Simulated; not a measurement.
All numbers below come from an electronic-structure code, DFT PBE, scalar-relativistic, plane waves, PAW. Cutoff 420 eV, Γ-centred meshes of about 0.25 Å⁻¹ or finer for metals and 0.3 Å⁻¹ for insulators (2π included), Gaussian smearing. Collinear spin where magnetic atoms keep a moment.

All energies are static (0 K, no zero-point motion).

Compare these two cells of Cs3N, each relaxed at this level.

A. (ferromagnetic moments up to 1.0 μB)

Space group P4/mmm (No. 123). a = 6.016 Å, b = 6.016 Å, c = 6.638 Å, α = 90.00°, β = 90.00°, γ = 90.00°
```tsv
atom	site	symmetry	x	y	z
Cs	2f	mmm.	0.0000	0.5000	0.0000
Cs	1d	4/mmm	0.5000	0.5000	0.5000
N	1c	4/mmm	0.5000	0.5000	0.0000
```

B. (ferromagnetic moments up to 0.9 μB)

Space group C2/m (No. 12). a = 7.924 Å, b = 11.793 Å, c = 11.492 Å, α = 90.00°, β = 95.56°, γ = 90.00°
| atom | site | symmetry | x | y | z |
| --- | --- | --- | --- | --- | --- |
| Cs | 2d | 2/m | 0.5000 | 0.0000 | 0.5000 |
| Cs | 8j | 1 | 0.4910 | 0.6898 | 0.1687 |
| Cs | 2b | 2/m | 0.5000 | 0.0000 | 0.0000 |
| N | 4e | -1 | 0.2500 | 0.7500 | 0.0000 |

Problem. Which would you expect to be lower, and how large is the difference?

Solution. B is lower, by 23 meV/atom. A has space group P4/mmm (No. 123), 60.1 Å³/atom and no gap on its mesh; B has space group C2/m (No. 12), 66.8 Å³/atom and no gap. Counting Cs atoms around N (those within 1.25 times the shortest such distance or 1.15 times the sum of covalent radii; a plus sign parts nearer from farther groups), A has N 4+2 and B has N 2+2+2. The lower one is the more open, so pressure narrows the difference. Even the lower one lies +0.51 eV/atom against the reference forms of the elements (uncorrected), so neither is stable at this level. In A, Cs on a site of symmetry mmm has 2 N at 3.01 Å and 8 Cs at 4.25–4.48 Å; around Cs on a site of symmetry 4/mmm lie 2 N at 3.32 Å and 8 Cs at 4.48 Å; around N lie 4 Cs at 3.01 Å and 2 Cs at 3.32 Å. In B, Cs on a site of symmetry 2/m is surrounded by 4 Cs at 5.28 Å and 6 Cs at 5.73–5.75 Å; around Cs on a site of symmetry 1 lie 1 N at 2.68 Å, 1 N at 3.04 Å, 1 Cs at 3.89 Å, 3 Cs at 4.14–4.21 Å, 1 Cs at 4.48 Å, 1 Cs at 4.74 Å, 3 Cs at 5.15–5.36 Å, 2 Cs at 5.73–5.93 Å and 1 N at 5.80 Å; around N lie 2 Cs at 2.68 Å, 2 Cs at 3.04 Å and 2 Cs at 3.55 Å; 1 more site not described. Both come from trial cells of a structure search, whose lowest cell (P6_3/mcm, 62.4 Å³/atom) lies 76 meV/atom below the lower of the two.

For metals, differences of a few meV/atom aren't resolved. Another magnetic order may lie lower. Cells relaxed within their symmetry can be saddle points. Some structure types and database cells were kept out of the candidates from the start, so a known form may be missing.

Timing: 3 of the runs behind this (PBE cell relaxation; inputs of 4 to 8 atoms) took 21 s to 2.1 min of wall time each, on one thread of AMD EPYC 9R45 (Zen 5). Launch command: `dft run input.yaml --threads 1 --pin off --max-ram 2560MiB --backend cpu --events-out ev --progress --plain --runs-dir out`. The hosts were shared, so the times are rough. The program was a development build.
